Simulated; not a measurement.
CuS in the NiAs-type structure

Level of theory: DFT, PBEsol, scalar-relativistic, collinear spin; plane waves to 420 eV with PAW datasets, 10×10×6 k-mesh, Gaussian smearing of 0.05 eV. The datasets are the program's generated set soft_2.

```
CELL_PARAMETERS angstrom
3.55326 0.00000 0.00000
-1.77663 3.07721 0.00000
0.00000 0.00000 5.19090
ATOMIC_POSITIONS crystal
Cu 0.00000 0.00000 0.00000
Cu 0.00000 0.00000 0.50000
S 0.33333 0.66667 0.25000
S 0.66667 0.33333 0.75000
```

The cell came from substitution into a structure type; whether the compound takes it is for experiment to say.

Magnetic state: non-magnetic, site spin moments none.

The cell has space group P6_3/mmc (read at 0.01 Å). In it the stress is 0.00, 0.00, 0.00, 0.00, 0.00, 0.00 GPa and the largest force component 0.000 eV/Å. Each change below starts from this cell, without further relaxation. Stress is in GPa, positive in compression, in the order xx, yy, zz, yz, xz, xy; energies are counted from the cell above and are free energies with the smearing's entropy, which match forces and stress in a metal.

**Question.** What happens when atom 4 (S) is moved by 0.02 Å along y?

**Answer.** The energy changes by 0.8 meV per cell, and the force on it along the shift is -0.083 eV/Å (−F/u = 4.13 eV/Å²). Stress: 0.05, -0.04, 0.02, 0.00, 0.00, 0.00.
```
atom  Fx (eV/Å)      Fy      Fz
 Cu1      0.000   0.038   0.001
 Cu2      0.000   0.038  -0.001
  S3      0.000   0.007   0.000
  S4      0.000  -0.083   0.000
```

**Question.** What stress follows from an engineering strain of 1 % in zz, atoms carried along?

**Answer.** -0.97, -0.97, -1.60, 0.00, 0.00, 0.00 GPa; the energy changes by 2.9 meV per cell.
The change of the stress over the strain gives a clamped-atom stiffness of about 160 GPa for this component, a secant value that lies under the elastic constant in tension and over it in compression, by several per cent for each per cent of strain.
In a harmonic crystal the energy would rise by V(½Cε² − σ₀ε), with σ₀ the stress of the unstrained cell, = 2.8 meV, which matches.

The starting moments died out; a magnetic state reached from other starts isn't excluded. No antiparallel order was tried, and in such compounds it can hold moments and open a gap where a parallel start collapses.

Cost: 3 timed runs behind this (inputs of 4 atoms) took 8.9 to 22 s of wall time each, on 4 threads (processor not recorded). Launch command: `dft run input.yaml --threads 4 --pin off --max-ram 4096MiB --backend cpu --events-out ev --progress --plain --runs-dir out`. The program was a development build.
